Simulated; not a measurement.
Competing defect configurations in spinel MgGa2O4, charge 0

Calculated with an electronic-structure code (density functional theory, PAW, plane waves); no spin–orbit coupling unless a column names it. Supercell SnGa16O31Mg7, charge 0, a = 8.360 Å, b = 8.360 Å, c = 8.360 Å, α = 90.00°, β = 90.00°, γ = 90.00°, the single k point (¼, ¼, ¼). All starts hold the same atoms, so total energies compare directly. Each was relaxed with PBEsol in a fixed cell; other functionals are single points on PBEsol atoms.

Starts (places in fractions of the cell):
- start 1: Sn started on a Mg site and an O vacancy, 3.50 Å apart at the start at (0.875, 0.375, 0.375; 0.261, 0.261, 0.261)
- start 2: Sn started on a Mg site and an O vacancy, 5.59 Å apart at the start at (0.875, 0.375, 0.375; 0.261, 0.761, 0.761)
- start 3: Sn started on a Mg site and an O vacancy, 4.45 Å apart at the start at (0.875, 0.375, 0.375; 0.511, 0.011, 0.239)
- start 4: Sn started on a Mg site and an O vacancy, 1.97 Å apart at the start at (0.875, 0.375, 0.375; 0.739, 0.239, 0.239)

Which start is likely to end lowest, and by about how much?

PBEsol: start 4, by 1.50 eV over the next; HSE06: start 4, by 1.52 eV over the next.

| start | PBEsol energy above the lowest (eV) | HSE06 energy above the lowest (eV) | moment (μB, PBEsol) | nearest atoms at the end (Å) |
| --- | --- | --- | --- | --- |
| start 1 | 1.53 | 1.52 | 0 (no spin) | O 2.16, O 2.17, O 2.17, O 2.17 |
| start 2 | 1.55 | 1.56 | 0 (no spin) | O 2.16, O 2.16, O 2.16, O 2.16 |
| start 3 | 1.50 | 1.53 | 0 (no spin) | O 2.15, O 2.15, O 2.17, O 2.18 |
| start 4 | 0.00 | 0.00 | 0 (no spin) | O 2.15, O 2.15, O 2.15, Ga 3.26 |

The functionals agree on the lowest. By HSE06 the Boltzmann weight of the second against the lowest is about 2e-08 at 1000 K, before site counts and vibrations. By HSE06, against the pair started farthest apart (start 2), the nearest (start 4) lies 1.56 eV lower; the far pair isn't yet free of its partner and images.

Nearest atoms count from the first placed atom, else from the first vacant site. Each end is a point of small forces, not tested as a minimum, and a lower structure may exist that no start reached.

Time and hardware: 8 timed runs behind this (inputs of 55 atoms) took 28 s to 3.7 min of wall time each (median 2.1 min), on 7 threads of Arm Neoverse V2. For example: PBEsol relaxation (3 runs), 31 to 50 s each; HSE06 single point (4 runs), 3.3 to 3.7 min each. Launch command: `dft run in.yaml --threads 7 --pin off --max-ram 13300MiB --runs-dir r --events-out ev --progress --plain`. Each time covers all that its run computed. The hosts were shared with other jobs. The program was a development build.
